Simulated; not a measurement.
KH, CsCl type was relaxed with 5 functionals, cell and atoms free, the symmetry of the start kept (meshes: PBE 8×8×8, r2SCAN 6×6×6, PBEsol 6×6×6, LDA 6×6×6, HSE06 6×6×6). Values at 0 K without nuclear motion; spin polarisation is off, and the phase may be a hypothetical one.

The PBE result:
```xyz
2
Lattice="3.4101 0.0000 0.0000 0.0000 3.4101 0.0000 0.0000 0.0000 3.4101" Properties=species:S:1:pos:R:3 pbc="T T T"
K     0.0000    0.0000    0.0000
H     1.7051    1.7051    1.7051
```

Space group Pm-3m (No. 221), cubic; a = 3.410 Å in the conventional setting, 19.83 Å³ an atom. K has 8 H at 2.95 Å; H has 8 K at 2.95 Å.

Question: Order the functionals by the relaxed volume, smallest first.
A. r2SCAN
B. PBE
C. PBEsol
D. HSE06
E. LDA

Answer: E (17.01 Å³/atom), C (18.57 Å³/atom), A (19.04 Å³/atom), D (19.49 Å³/atom), B (19.83 Å³/atom).

Question: What lattice does PBEsol give?

Answer: a = 3.336 Å; the volume differs by -6.4 % from PBE's. K is surrounded by 8 H at 2.89 Å; H is surrounded by 8 K at 2.89 Å.

Question: What lattice does r2SCAN give?

Answer: a = 3.364 Å; the volume differs by -4.0 % from PBE's. Around K lie 8 H at 2.91 Å; around H lie 8 K at 2.91 Å.

Question: Held at the r2SCAN cell, what mean stress do LDA and PBE find, and does its sign point to their own minimum?

Answer: Yes. LDA -1.86 GPa, and its relaxed volume is -10.6 % from r2SCAN's; PBE +0.69 GPa, and its relaxed volume is +4.1 % from r2SCAN's. Compression counts positive, so a positive stress asks for a larger cell.

Wall-clock times with 2 atoms in the input: LDA single point, 1.4 s; PBE band structure, 1.6 s; PBEsol relaxation, 3.4 s; LDA relaxation, 3.7 s; r2SCAN relaxation, 6.3 s; PBE relaxation, 6.6 s; HSE06 relaxation, 82 s. They ran on 2 threads of Intel Xeon at 2.5 GHz (Skylake/Cascade Lake). Each time covers all that its run computed. The hosts were shared with other jobs. The program was a development build.
